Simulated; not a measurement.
Method: DFT PBE, scalar-relativistic, plane waves, PAW. Plane waves to 420 eV, a 6×6×4 mesh through Γ for the 8-atom cell and 0.02 eV Gaussian smearing; no spin polarisation.

Energies over the elements count from the elements' standard structures at the same level, with no fitted energy shifts.

Question: Propose a candidate for an orthorhombic semiconductor made of Cd, S, Se and Zn, with a gap near 0.6 eV, a formation energy near −0.65 eV/atom and about 27 Å³ per atom, in a cell of 8 atoms.

Answer: ZnCd₃Se₃S, space group Pmm2 (No. 25). Zn is surrounded by 2 S at 2.43 Å and 2 Se at 2.51 Å; around Cd on its first site lie 4 Se at 2.66 Å; Se on its first site is surrounded by 4 Cd at 2.66 Å; S is surrounded by 2 Zn at 2.43 Å and 2 Cd at 2.58 Å; 4 more sites not described.

```cif
data_structure
_symmetry_space_group_name_H-M 'Pmm2'
_symmetry_Int_Tables_number 25
_cell_length_a 4.2199
_cell_length_b 4.2461
_cell_length_c 12.1037
_cell_angle_alpha 90.000
_cell_angle_beta 90.000
_cell_angle_gamma 90.000
_cell_volume 216.88
loop_
_atom_site_label
_atom_site_type_symbol
_atom_site_symmetry_multiplicity
_atom_site_Wyckoff_symbol
_atom_site_fract_x
_atom_site_fract_y
_atom_site_fract_z
_atom_site_occupancy
Zn1 Zn 1 a 0.00000 0.00000 0.99110 1
Cd1 Cd 1 a 0.00000 0.00000 0.50355 1
Cd2 Cd 1 d 0.50000 0.50000 0.23606 1
Cd3 Cd 1 d 0.50000 0.50000 0.77062 1
Se1 Se 1 b 0.00000 0.50000 0.63646 1
Se2 Se 1 c 0.50000 0.00000 0.36915 1
Se3 Se 1 b 0.00000 0.50000 0.10149 1
S1 S 1 c 0.50000 0.00000 0.89157 1
```

The volume per atom is 27.11 Å³ and the density is 5.14 g/cm³. The formation energy is −0.648 eV/atom. The gap on the 6×6×4 mesh of the 8-atom cell is 0.64 eV.

It was reached by relaxing an invented guess, and it needn't be the stable form of this composition. Other answers may fit too; this one was computed.

Kohn–Sham gaps at this level usually fall short of measured ones. The reference forms of S and Se are held partly by dispersion forces, which this level lacks. A later test with randomly moved atoms came back to the same energy, though modes that don't fit the test's cell weren't probed.

Of two of the runs behind this (PBE cell relaxation; inputs of 8 atoms), the shorter took 34 s of wall time and the longer 4 min, on one thread of Intel Xeon Platinum 8259CL (Skylake/Cascade Lake). Launch command: `dft run input.yaml --threads 1 --pin off --max-ram 2560MiB --backend cpu --events-out ev --progress --plain --runs-dir out`. The hosts were shared with other jobs. The program was a development build.
